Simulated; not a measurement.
The elements of this relaxed trial crystal are hidden behind letters.

```
lattice vectors (Å)
   2.9763    0.0000    0.0000
  -1.4882    2.5776    0.0000
   0.0000    0.0000   14.8288
fractional positions
X 0.0000 0.0000 0.5000
Z 0.3333 0.6667 0.8276
Z 0.6667 0.3333 0.6553
Z 0.3333 0.6667 0.3447
Z 0.6667 0.3333 0.1724
Z 0.0000 0.0000 0.0000
Q 0.0000 0.0000 0.7414
Q 0.3333 0.6667 0.5671
Q 0.6667 0.3333 0.4329
Q 0.0000 0.0000 0.2586
Q 0.3333 0.6667 0.0862
Q 0.6667 0.3333 0.9138
```

Theory: DFT PBE, scalar-relativistic, plane waves, PAW. The final run on the 12-atom cell used 420 eV, a Γ-centred 12×12×2 mesh, 0.02 eV smearing and no spin polarisation.

| Property | Result |
| --- | --- |
| Space group | P-3m1 (No. 164) |
| Conventional cell | a = 2.976 Å, c = 14.829 Å |
| Volume per atom | 9.48 Å³ |
| Density | 6.30 g/cm³ |
| Formation energy | −1.354 eV/atom |
| Gap on the 12×12×2 mesh of the 12-atom cell | 1.23 eV |

Energies are uncorrected and count from the elements' standard states at the same level.

**Question.** X is an s-block element of period 2, Z is a d-block element of period 4 and Q is a p-block element of period 2. Which elements are they?

**Answer.** X = Be, Z = Zn, Q = O, so the formula is BeZn5O6. Density times volume gives a mean mass of 6.30 × 9.48/1.6605 = 36.0 u per atom, and this set has 36.0 u. Among the elements that the hints allow, noble gases aside, only these give it. Be is surrounded by 6 O at 1.99 Å; Zn on a site of symmetry 3m has 6 O at 2.14 Å; O on its first site has 6 Zn at 2.14 Å; 4 more sites not described.

Kohn–Sham gaps at this level usually fall short of measured ones. A structure relaxed within its symmetry needn't be a true minimum.

Wall times with 12 atoms in the input, where recorded: PBE single point, 11 s; PBE cell relaxation (3 runs), 39 to 95 s each. They ran on one thread of Intel Xeon at 2.5 GHz (Skylake/Cascade Lake). Launch command: `dft run input.yaml --threads 1 --pin off --max-ram 2560MiB --backend cpu --events-out ev --progress --plain --runs-dir out`. Each time covers all that its run computed. The hosts were shared, and the program was a development build.
